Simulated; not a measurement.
Notes on SiTe$_{2}$

```xyz
6
Lattice="0.0000 6.0147 0.0000 6.0147 0.0000 0.0000 3.0074 3.0074 -4.8373" Properties=species:S:1:pos:R:3 pbc="T T T"
Te    4.3739    4.5110   -3.6280
Te    1.5037    4.6482   -1.2093
Te    7.6555    7.5184   -3.6280
Te    4.5110    1.3665   -1.2093
Si    0.0000    0.0000    0.0000
Si    3.0074    6.0147   -2.4186
```

Level: PBE, no spin polarisation; 420 eV; 5×5×5 Γ-centred mesh; fermi-dirac occupations (width 0.0836 eV); the program, fixed geometry.

Formation energy: 0.21 eV an atom against the elements' usual phases (free molecules for gases, crystals otherwise, with no correction for O₂ or N₂), so at this geometry it isn't bound against them. Relaxing would lower it.
Stress: The pressure is 14.1 GPa (compression positive), so with the atoms held at these fractions the cell would first expand; the forces are large, so a full relaxation may end otherwise. The principal stresses 11.1, 15.7, 15.7 GPa differ, so its shape would change too.
Charges: Bader charges in e: Si +1.59, Te -0.79. In the mean Si gives up most and Te takes most.
Forces: The largest is on Te1 (and as large on other atoms): 2.50 eV/Å, components (2.50, 0.00, 0.00). It makes 125° with the line to a nearest neighbour, Si5 at 2.36 Å.
Band edges: Within 0.7 eV of the edges, the states project mainly on Te p (92 %) below the gap and on Te p (40 %), Si p (22 %) and Si s (18 %) above it.
Electronic structure: The gap is 1.33 eV, indirect (the least direct gap found is 1.43 eV). A semilocal functional usually gives too small a gap.

Origin: a known structure type with other elements, at an estimated volume, so it need not be a known compound. Caveats: no spin-orbit coupling, which can shift this gap by tenths of an eV; atoms or cell far from equilibrium.

The run behind this (6 atoms in its input) took 59 s of wall time on one thread (processor not recorded). The program was a development build.
